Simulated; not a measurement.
Theory: DFT PBE, scalar-relativistic, plane waves, PAW. All cells share a 420 eV cutoff and Γ-centred k meshes spaced at most about 0.3 Å⁻¹ (about 0.25 or finer for metals, 2π included). No spin polarisation.

Each guess is relaxed in cell and atoms at zero pressure, on a coarse mesh first where it starts far from rest and then on a converged one. The steps can't lower the symmetry of the start, but it can rise. Energies are static (0 K, no zero-point motion).

Two unrelaxed guesses for BeTl:

A.

```xyz
2
Lattice="3.3056 0.0000 0.0000 0.0000 3.3056 0.0000 0.0000 0.0000 3.3056" Properties=species:S:1:pos:R:3 pbc="T T T"
Be    1.6528    1.6528    1.6528
Tl    0.0000    0.0000    0.0000
```

B.

```xyz
4
Lattice="2.9450 0.0000 0.0000 0.0000 4.8092 0.0000 0.0000 0.0000 5.1009" Properties=species:S:1:pos:R:3 pbc="T T T"
Be    1.4725    2.4046    4.6758
Be    0.0000    0.0000    0.4251
Tl    0.0000    2.4046    2.1254
Tl    1.4725    0.0000    2.9755
```

Question: Where do they end, and which end is lower?

Answer: B ends lower, by 87 meV/atom. A: Pm-3m at 18.1 Å³/atom → Pm-3m (caesium chloride type) at 19.3 Å³/atom; B: Pmmn at 18.1 Å³/atom → Pmmn at 19.3 Å³/atom. Counting all near atoms (those within 1.25 times the shortest distance at each site; a plus sign parts nearer from farther groups), the end of A has Be 8+6, Tl 8+6 and the end of B has Be 6+2, Tl 6+2. End of A. Conventional cell: a = 3.382 Å. Be has 8 Tl at 2.93 Å and 6 Be at 3.38 Å; Tl is surrounded by 8 Be at 2.93 Å and 6 Tl at 3.38 Å. End of B. Conventional cell: a = 3.208 Å, b = 5.618 Å, c = 4.274 Å. Around Be lie 4 Tl at 2.65–2.69 Å and 2 Tl at 2.90 Å; Tl is surrounded by 4 Be at 2.65–2.69 Å and 2 Be at 2.90 Å.

Ends held by symmetry can be saddle points. Even the lowest of the cells shown lies +0.79 eV/atom against the elements. Spin–orbit coupling, which can matter for Tl, is left out. Some types were kept out of the candidates beforehand, so the set may lack a known form.
